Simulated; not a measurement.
## Energy ranking of TaNb3F2 structures

Computed with DFT PBE, scalar-relativistic, plane waves, PAW. All cells share a 420 eV cutoff and Γ-centred k meshes spaced at most about 0.3 Å⁻¹ (about 0.25 or finer for metals, 2π included). Spin is collinear in cells that carry moments; the others ran without spin or lost their moments.

Formation energies are uncorrected and refer to the elements' standard structures at the same level (F₂ as a molecule).

These are static total energies at zero pressure. The comparison covers the computed candidates alone. Spin–orbit coupling, which can matter for Ta, is left out. A magnetic state wasn't ruled out in cells without spin, among them P4/mmm, P6/mmm at 15.4 Å³/atom, R-3m, P-4m2. Another magnetic order may lie lower.

Invented guesses were relaxed alike, and ends that match in structure, energy and magnetic state were merged. ΔE counts from the first row. Coordination counts F atoms around Nb and Ta (those within 1.25 times the shortest such distance or 1.15 times the sum of covalent radii; the shortest distance is added where it is long for a bond; a slash parts the counts of unlike sites). The ends were matched against large subsets of the Crystallography Open Database and the Materials Project, so a missing match doesn't prove that a structure is unreported.

```
#            reached from  type and space group  atoms  Å³/atom                        coordination  ΔE (meV/atom)  gap on mesh (eV)           moments  in databases
1  Er2Mg3Ru type (P4/mmm)      P4/mmm (No. 123)      6     15.9  Ta 8, Nb 2 from 3.8 Å/4 from 3.0 Å              0              0.00              none      no match
2   HfCo3B2 type (P6/mmm)      P6/mmm (No. 191)      6     15.4               Ta 6 from 3.2 Å, Nb 4            120              0.00              none      no match
3     Y2AlCo3 type (R-3m)        R-3m (No. 166)      6     20.9               Ta 8 from 3.4 Å, Nb 2            188              0.00              none      no match
4             random cell       P-4m2 (No. 115)      6     18.0  Ta 4 from 3.1 Å, Nb 4/4 from 3.1 Å            336              0.00              none      no match
5             random cell      P6/mmm (No. 191)      6     27.5             Ta 2, Nb 2/6 from 3.6 Å            590              0.00  parallel, 0.7 μB      no match
```

The lowest: Space group P4/mmm (No. 123), tetragonal, a = 3.114 Å, c = 9.865 Å. Around Ta lie 8 F at 2.49 Å, 4 Ta at 3.11 Å and 2 Nb at 3.23 Å; Nb on a site of symmetry 4mm has 4 Nb at 2.78 Å, 4 F at 3.02 Å, 4 Nb at 3.11 Å, 1 Ta at 3.23 Å and 1 Nb at 3.40 Å; Nb on a site of symmetry 4/mmm is surrounded by 8 Nb at 2.78 Å and 4 Nb at 3.11 Å; around F lie 1 F at 2.33 Å, 4 Ta at 2.49 Å and 4 Nb at 3.02 Å. Its energy over the elements is −0.13 eV/atom. A negative formation energy is needed for stability but isn't enough: competing phases decide. An observed structure of this formula, if there is one, may be missing.

```cif
data_structure
_symmetry_space_group_name_H-M 'P4/mmm'
_symmetry_Int_Tables_number 123
_cell_length_a 3.1137
_cell_length_b 3.1137
_cell_length_c 9.8648
_cell_angle_alpha 90.000
_cell_angle_beta 90.000
_cell_angle_gamma 90.000
_cell_volume 95.64
loop_
_atom_site_label
_atom_site_type_symbol
_atom_site_symmetry_multiplicity
_atom_site_Wyckoff_symbol
_atom_site_fract_x
_atom_site_fract_y
_atom_site_fract_z
_atom_site_occupancy
Ta1 Ta 1 a 0.00000 0.00000 0.00000 1
Nb1 Nb 2 g 0.00000 0.00000 0.67258 1
Nb2 Nb 1 d 0.50000 0.50000 0.50000 1
F1 F 2 h 0.50000 0.50000 0.88209 1
```

The second: Space group P6/mmm (No. 191), hexagonal, a = 5.528 Å, c = 3.493 Å. Ta has 6 F at 3.19 Å, 12 Nb at 3.27 Å and 2 Ta at 3.49 Å; Nb has 4 F at 2.37 Å, 4 Nb at 2.76 Å, 4 Ta at 3.27 Å and 2 Nb at 3.49 Å; F has 6 Nb at 2.37 Å, 3 Ta at 3.19 Å and 3 F at 3.19 Å. Counting F atoms around Nb and Ta, the first has Ta 8, Nb 2 from 3.8 Å/4 from 3.0 Å and the second has Ta 6 from 3.2 Å, Nb 4. Cells relaxed within their symmetry can be saddle points. Some types were kept out of the candidates beforehand, so the set may lack a known form.
